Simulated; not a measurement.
Calculated with an electronic-structure code: La2Se3, relaxation

Launch command:

```bash
dft run input.yaml --threads 2 --pin off --max-ram 2560MiB --backend cpu --events-out ev --progress --plain --runs-dir out
```

Input:

```yaml
crystal:
  lattice:
    - [2.116212, 3.665383, 0.0]
    - [-2.116212, 3.665383, 0.0]
    - [-2.116212, 1.221791, 10.02196]
  atoms:
    - { symbol: La, position: [0.718, 0.564, 0.154] }
    - { symbol: Se, position: [0.818, 0.364, 0.454] }
    - { symbol: Se, position: [0.525, 0.95, 0.575] }
    - { symbol: La, position: [0.242, 0.516, 0.726] }
    - { symbol: Se, position: [0.0, 0.0, 0.0] }
  symmetry: { tolerance: 0.0003 }
kpoints:
  mp_grid: { grid: [6, 6, 6], shift: [0, 0, 0] }
magnetization:
  spin_polarized: false
scf:
  occupations: { method: fermi_dirac, width: 0.0503 }
  lower_state_search: "off"
hamiltonian:
  pseudopotentials: { kind: paw }
  xc: pbe
basis:
  ecutwfc: 420
  fft_grid_basis: typed
relax:
  max_steps: 60
  cell: { p_target: 0.0 }
  f_tol: 0.03
output:
  forces: true
  stress: true
  eigenvalues: true
  populations: true
  elf: true
  write_potential: true
  volumetric_format: npy
  dos:
    e_range: [-12, 8]
    de: 0.05
    projected: { site_lists: { La: [La], Se: [Se] } }
  bader: false
checkpoint:
  read: saved_state
```

Origin of the cell: a known structure type with other elements, at an estimated volume, so it need not be a known compound.

The saved state is a converged single point of the same cell.

Steps («new basis» is an SCF on plane waves selected anew at the same cell):

| step | ΔF (meV/atom) | max force component (eV/Å) | P (GPa) | volume (Å³) | SCF iterations | step was |
| --- | --- | --- | --- | --- | --- | --- |
| 1 | 0.0 | 2.157 | 4.65 | 155.48 | 8 | accepted |
| 2 | -316.6 | 2.099 | 2.27 | 163.59 | 11 | accepted |
| 3 | -437.5 | 1.315 | 2.87 | 167.25 | 9 | accepted |
| 4 | -513.3 | 0.815 | 0.86 | 174.09 | 9 | accepted |
| 5 | -568.2 | 0.398 | 0.45 | 179.53 | 8 | accepted |
| 6 | -621.4 | 0.695 | 0.99 | 176.70 | 8 | accepted |
| 7 | -694.1 | 1.152 | -0.69 | 179.43 | 9 | accepted |
| 8 | -763.9 | 1.070 | -1.30 | 178.19 | 8 | accepted |
| 9 | -829.1 | 1.033 | -0.96 | 174.91 | 8 | accepted |
| 10 | -880.6 | 0.889 | -0.41 | 172.56 | 8 | accepted |
| 11 | -924.7 | 0.689 | -0.10 | 172.23 | 8 | accepted |
| 12 | -967.6 | 0.520 | 0.25 | 172.95 | 8 | accepted |
| 13 | -993.9 | 0.280 | -0.06 | 175.69 | 8 | accepted |
| 14 | -1002.3 | 0.121 | 0.39 | 176.28 | 8 | accepted |
| 15 | -1007.0 | 0.114 | -0.37 | 179.25 | 8 | accepted |
| 16 | -1013.8 | 0.145 | -0.61 | 179.44 | 7 | accepted |
| 17 | -1023.2 | 0.199 | -0.74 | 178.64 | 7 | accepted |
| 18 | -1031.7 | 0.185 | -0.73 | 177.29 | 7 | accepted |
| 19 | -1020.7 | 0.594 | 1.88 | 169.22 | 8 | rejected |
| 20 | -1034.6 | 0.053 | 0.11 | 173.94 | 13 | accepted |
| 21 | -1034.8 | 0.015 | -0.01 | 174.44 | 6 | accepted |
| 22 | -1039.3 | 0.015 | 0.23 | 174.44 | 9 | new basis |
| 23 | -1039.7 | 0.022 | -0.01 | 175.23 | 6 | accepted |
| 24 | -1039.7 | 0.022 | -0.01 | 175.23 | 8 | new basis |

The starting structure.

Space group R3m (No. 160); the run's cell has a = 4.232 Å, b = 4.232 Å, c = 10.316 Å, α = 78.16°, β = 90.00°, γ = 60.00°. Shortest distances: Se–Se 2.73 Å, La–Se 2.87 Å.

After:

Space group R3m (No. 160); the run's cell has a = 4.941 Å, b = 4.941 Å, c = 8.766 Å, α = 73.63°, β = 90.00°, γ = 60.00°. Shortest distances: La–Se 2.90 Å.

```xyz
5
Lattice="2.4704 4.2788 0.0000 -2.4704 4.2788 0.0000 -2.4704 1.4263 8.2885" Properties=species:S:1:pos:R:3 pbc="T T T"
La    0.0000    5.7051    0.6040
Se    0.0000    5.7051    3.5712
Se   -2.4704    7.1314    5.9902
La   -2.4704    4.2788    4.4848
Se    0.0000    0.0000    1.1726
```

```yaml
Free_energy_lowered_by: 1039.7 meV/atom
Volume_change: 12.70 %
Final_pressure: -0.01 GPa
Relaxation_steps_listed: 24
Formation_energy_elements_under_the_same_functional_gases_as_molecules_uncorrected: -1.875 eV/atom
```

Caveats: no dispersion correction, so spacings can come out too large where layers or molecules are weakly bound; no spin-orbit coupling, though heavy elements are present; the relaxation held the start's symmetry, so the end may be a saddle point.

Time: 13 min on 2 threads of Arm Neoverse N1, on a shared host, peak memory 0.64 GiB, from a saved density.
